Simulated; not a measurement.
input.yaml

```yaml
crystal:
  lattice:
    - [2.7165301735, 0.0, 0.0]
    - [0.0, 2.7165301735, 0.0]
    - [0.0, 0.0, 2.7165301735]
  atoms:
    - { symbol: As, position: [0.0, 0.0, 0.0] }
hamiltonian:
  xc: rpbe
  pseudopotentials:
    kind: paw
    paw:
      As: "pseudopotentials/As.paw"
basis:
  ecutwfc: 420
  fft_grid_basis: typed
kpoints:
  mp_grid: { grid: [13, 13, 13], shift: [0, 0, 0] }
magnetization:
  spin_polarized: false
scf:
  occupations: { method: fermi_dirac, width: 0.1 }
  lower_state_search: "off"
output:
  stress: true
```

and its output:

```
Engine: dft, aarch64-unknown-linux-gnu
Pseudopotentials: kind: paw
Pseudopotential: As, paw, valence charge 15, recommended cutoff 420 eV (normal) 
Functional definition: RPBE
  parameter kappa = 0.804
  parameter beta = 0.06672455060314922
  exchange = rpbe_x(kappa = kappa, mu = beta*pi^2/3)
  correlation = pbe_c(beta = beta)
Crystal: 1 atoms, lattice volume = 20.047 Å³
Basis set: ecut = 420 eV, 389 PW (Γ)
Bands: 12, of which v1, the nominal top of the filled ones, is band 8 counted from 1 (7 counted from 0)
Symmetry: 48 space group operations
Space group: Pm-3m (ITA 221), of the structure as read, at distance tolerance 2.7e-5 Å
k-points: 84 of 2197
Non-local potential: As, projectors of the file, l = 0: 2, l = 1: 2, l = 2: 3, l = 3: 1
PAW form: soft (Blöchl's): semilocal exchange-correlation on the pseudo side does not see the compensation charge
PAW frozen core: As, regenerated for the run's functional, and the local potential with it (the file was generated under x = pbe(κ = 0.804, μ = 0.2195149727645171), c = pbe(β = 0.06672455060314922))
PAW one-centre angular grid: As, 590 points (default); XC on 64 Gauss nodes
Initial density: superposition of atomic densities (neutral atoms: chi_scale 0, normalization atom), corrected by the library's trained network
Initial wavefunctions: pseudopotential atomic-orbital guess
Functional: x = rpbe, c = pbe(β = 0.06672455060314922)
SCF iter   1: F=—  HF=-4861.853046 eV  |F-HF|=—  |Δ(HF+E_count)|=         —  Δρ=1.63e-3  dr2=1.69e-4  ethr=1.77e-3  ⟨swp⟩=5.2  Hψ=6062  notcnv=0
SCF iter   2: F=—  HF=-4861.852961 eV  |F-HF|=—  |Δ(HF+E_count)|=   8.43e-5  Δρ=1.05e-3  dr2=9.29e-5  ethr=1.12e-6  ⟨swp⟩=2.0  Hψ=2308  notcnv=0
SCF iter   3: F=—  HF=-4861.853042 eV  |F-HF|=—  |Δ(HF+E_count)|=   8.12e-5  Δρ=4.10e-4  dr2=1.49e-5  ethr=6.19e-7  ⟨swp⟩=2.1  Hψ=1156  notcnv=0
SCF iter   4: F=—  HF=-4861.853066 eV  |F-HF|=—  |Δ(HF+E_count)|=   2.31e-5  Δρ=3.74e-5  dr2=3.89e-7  ethr=9.96e-8  ⟨swp⟩=2.0  Hψ=1194  notcnv=0
iter 5 did not close the SCF: its close was put off for the readings that it lacked (scf_convergence_deferred on its scf_iter line)
SCF iter   5: F=-4861.853066 eV  HF=-4861.853066 eV  |F-HF|=1.09e-8  |Δ(HF+E_count)|=   2.94e-7  Δρ=7.51e-6  dr2=1.17e-8  ethr=2.60e-9  ⟨swp⟩=2.0  Hψ=1197  notcnv=0
SCF iter   6: F=-4861.853066 eV  HF=-4861.853066 eV  |F-HF|=2.18e-11  |Δ(HF+E_count)|=   6.28e-9  Δρ=5.79e-7  dr2=4.63e-11  ethr=7.83e-11  ⟨swp⟩=1.7  Hψ=3021  notcnv=0
SCF 1 converged in 6 iterations: F = -4861.853066 eV  dr2 = 4.63e-11
SCF converged after 6 iterations
Free energy (F): -4861.853066 eV
Harris-Foulkes:  -4861.853066 eV  (|F-HF|=2.18e-11)
Internal energy: -4861.843882 eV  (E = F + TS)
E sigma→0 (E₀):  -4861.848474 eV
Entropy (-TS):   -0.009184 eV (-9.184 meV/atom)
Fermi energy:    11.661090 eV
--- Per-component energies (eV) ---
  E_band       = -216.753866
  E_kinetic    = 102.255318
  E_local      = -1558.326974  (includes V_loc(G=0)·N_el)
  E_nonlocal   = -672.095328
  E_hartree    = 877.927587
  E_xc         = -79.260470
  E_vxc        = -79.155151  (∫ρ·V_xc dr)
  E_paw        = -1840.132064  (= ΣΔE_a)
  E_vpaw       = 234.712865  (= ΣTr[D̂ρ^β])
  E_aug_tail   = 0.000006  (compensation charges beyond the density's cutoff)
  E_ewald      = -1691.977803
  E_core_change = -0.234155  (= ΣΔE_core)
  E_smearing   = -0.009184  (= −TS)
  E_closure    = -0.000000  (closes the sum)
  Σ components = -4861.853066   (vs F -4861.853066, Δ=0.00e0)
--- Stress (GPa, compression-positive) ---
        2.921185       0.000000       0.000000
       -0.000000       2.921185       0.000000
        0.000000       0.000000       2.921185
  P = ⅓ Tr σ = 2.9212 GPa (29.212 kbar)
```

Run time: the RPBE equation of state behind this took 0.75 s of wall time on 2 threads (processor not recorded). The program was a development build.
